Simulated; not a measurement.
AlGa3N4 as one 8-atom ordering (Amm2) on the zincblende lattice: a field-response calculation (clamped ions) in a PAW code (r2SCAN). The geometry is the r2SCAN minimum.

input.yaml:
```yaml
crystal:
  lattice:
    - [3.1586992482, 0.0, 0.0]
    - [0.0, 3.1587463509, 4.463497518]
    - [0.0, -3.1587463509, 4.463497518]
  atoms:
    - { symbol: Al, position: [0.0, 0.0003437229, 0.0003437229] }
    - { symbol: Ga, position: [0.5, 0.0004588545, 0.4996045584] }
    - { symbol: Ga, position: [0.5, 0.4996045584, 0.0004588545] }
    - { symbol: Ga, position: [0.0, 0.4996543418, 0.4996543418] }
    - { symbol: "N", position: [0.5, 0.1197159701, 0.1197159701] }
    - { symbol: "N", position: [0.0, 0.1224425998, 0.6328881141] }
    - { symbol: "N", position: [0.0, 0.6328881141, 0.1224425998] }
    - { symbol: "N", position: [0.5, 0.6248918383, 0.6248918383] }
kpoints:
  mp_grid: { grid: [6, 4, 4] }
hamiltonian:
  xc: r2scan
scf:
  occupations: { method: fixed }
dielectric: {}
```

Wall time 70 s on 1 × NVIDIA H100 80GB HBM3 with 2 threads of AMD EPYC 7R13 Processor (Zen 3) (shared host); peak host memory 3.4 GiB.

Q: Predict the output.

A: The log, with set-up remarks and timings taken out:
```
Pseudopotential: Al, paw, valence charge 3, recommended cutoff 500 eV (meta_gga)
Pseudopotential: Ga, paw, valence charge 13, recommended cutoff 500 eV (meta_gga)
Pseudopotential: N, paw, valence charge 5, recommended cutoff 500 eV (meta_gga)
Functional definition: r2SCAN
Crystal: 8 atoms, lattice volume = 89.069 Å³
Basis set: ecut = 500 eV, 2261 PW (Γ)
Bands: 39, of which v1, the nominal top of the filled ones, is band 31 counted from 1 (30 counted from 0)
Symmetry: 4 space group operations
k-points: 52 of 96 (irreducible under 1 space group operation, time reversal used)
SCF 1 converged in 11 iterations: F = -13457.535047 eV  dr2 = 2.95e-11
SCF 1 converged in 4 iterations: F = -13457.376573 eV  dr2 = 8.83e-8
SCF converged after 11 iterations
Free energy (F): -13457.535047 eV
Fermi energy:    8.890693 eV
--- Per-component energies (eV) ---
  E_band       = -45.623186
  E_kinetic    = 901.658609
  E_local      = -6603.480289
  E_nonlocal   = 1483.376278
  E_hartree    = 3036.415842
  E_xc         = -464.168218
  E_vxc        = -550.089062
  E_paw        = -7014.020666
  E_vpaw       = -1379.876685
  E_vtau       = 29.956136
  E_ewald      = -4795.178991
  E_core_change = -2.137576
--- Dielectric response (ions clamped): 3 representative field directions + reference, inside a basis on a mesh of 768 k-points ---
  ε∞ (high-frequency dielectric tensor):
        5.129050     0.000000     0.000000
        0.000000     5.122568     0.000000
        0.000000     0.000000     5.117112
  Born effective charges Z* (e; rows j = field, columns β = displacement):
    site 0:
         2.51878    0.00000    0.00000
         0.00000    2.64582    0.00000
         0.00000    0.00000    2.67426
    site 1:
         2.66180    0.00000    0.00000
         0.00000    2.66252    0.08174
         0.00000    0.07898    2.59314
    site 2:
         2.66180    0.00000    0.00000
         0.00000    2.66252   -0.08174
         0.00000   -0.07898    2.59314
    site 3:
         2.65567    0.00000    0.00000
         0.00000    2.54063    0.00000
         0.00000    0.00000    2.66165
    site 4:
        -2.47938    0.00000    0.00000
         0.00000   -2.65289    0.00000
         0.00000    0.00000   -2.58832
    site 5:
        -2.67808    0.00000    0.00000
         0.00000   -2.57903   -0.04308
         0.00000   -0.04333   -2.62659
    site 6:
        -2.67808    0.00000    0.00000
         0.00000   -2.57903    0.04308
         0.00000    0.04333   -2.62659
    site 7:
        -2.66251    0.00000    0.00000
         0.00000   -2.70054    0.00000
         0.00000    0.00000   -2.68068
  ε∞ is read to err by 2.9e-2, Z* by 2.0e-2 e
```
The trailing digits, and the zero of the energies, depend on the potentials and thresholds.

The electronic dielectric tensor ε∞ is 5.13, 5.12 and 5.12 along x, y and z. Born charges, averaged over directions: Al +2.61, Ga +2.62 to +2.64, N -2.68 to -2.57 e. The program notes that the ground state's band table doesn't vouch for all the bands that the response reads.

Spin-unpolarised throughout. Whether this structure exists isn't addressed.
